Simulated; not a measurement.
All numbers below come from DFT PBE, scalar-relativistic, plane waves, PAW. All cells share a 420 eV cutoff and Γ-centred k meshes spaced about 0.3 Å⁻¹ or finer (0.25 for metals, 2π included). No spin polarisation.

All energies are static (0 K, no zero-point motion).

Two forms of Sc4As3 were relaxed alike.

A.

```
CELL_PARAMETERS angstrom
-2.70553 2.70553 5.38414
2.70553 -2.70553 5.38414
2.70553 2.70553 -5.38414
ATOMIC_POSITIONS crystal
Sc 0.25350 0.25350 0.00000
Sc 0.74650 0.74650 0.00000
Sc 0.50000 0.00000 0.50000
Sc 0.00000 0.50000 0.50000
As 0.50000 0.50000 0.00000
As 0.75000 0.25000 0.50000
As 0.25000 0.75000 0.50000
```

B.

```
CELL_PARAMETERS angstrom
1.92259 1.11001 12.20877
-1.92259 1.11001 12.20877
0.00000 -2.22001 12.20877
ATOMIC_POSITIONS crystal
Sc 0.12719 0.12719 0.12719
Sc 0.87281 0.87281 0.87281
Sc 0.70902 0.70902 0.70902
Sc 0.29098 0.29098 0.29098
As 0.42048 0.42048 0.42048
As 0.57952 0.57952 0.57952
As 0.00000 0.00000 0.00000
```

Problem. Which is lower in energy, and by how much?

Solution. They are level within the accuracy (5 meV/atom apart, with A the lower in these runs). A has space group I4/mmm (No. 139), 22.5 Å³/atom and no gap on its mesh; B has space group R-3m (No. 166), 22.3 Å³/atom and no gap. Counting As atoms around Sc (those within 1.25 times the shortest such distance or 1.15 times the sum of covalent radii; a slash parts the counts of unlike sites), A has Sc 4/5 and B has Sc 3/6. In A, Sc on a site of symmetry 4mm is surrounded by 5 As at 2.65–2.71 Å; around Sc on a site of symmetry mmm lie 4 As at 2.69–2.71 Å; around As on a site of symmetry 4/mmm lie 6 Sc at 2.65–2.71 Å; 1 more site not described. In B, Sc on its first site is surrounded by 3 As at 2.66 Å; Sc on its second site is surrounded by 6 As at 2.71–2.76 Å; As on a site of symmetry 3m is surrounded by 6 Sc at 2.66–2.76 Å; 1 more site not described. Both come from trial cells of a structure search, whose lowest cell (I-43d, 19.5 Å³/atom) lies 100 meV/atom below the lower of the two.

For metals, differences of a few meV/atom aren't resolved. A magnetic state wasn't ruled out in cells without spin, among them R-3m. Trial moments fell under 0.15 μB along the way in I4/mmm and R-3m; another start might hold them. With atoms moved at random, A came back. B had no clear such test and can be a saddle point. Some types were kept out of the candidates beforehand, so the set may lack a known form.

Wall time of the runs, where recorded: PBE single point (2 runs, 7 atoms), 14 to 35 s each; PBE cell relaxation (3 runs, 7 to 14 atoms), 68 s to 5.2 min each. They ran on one thread of Intel Xeon 6975P-C (Granite Rapids). Launch command: `dft run input.yaml --threads 1 --pin off --max-ram 2560MiB --backend cpu --events-out ev --progress --plain --runs-dir out`. This isn't a like-for-like benchmark. The hosts were shared, and the program was a development build.
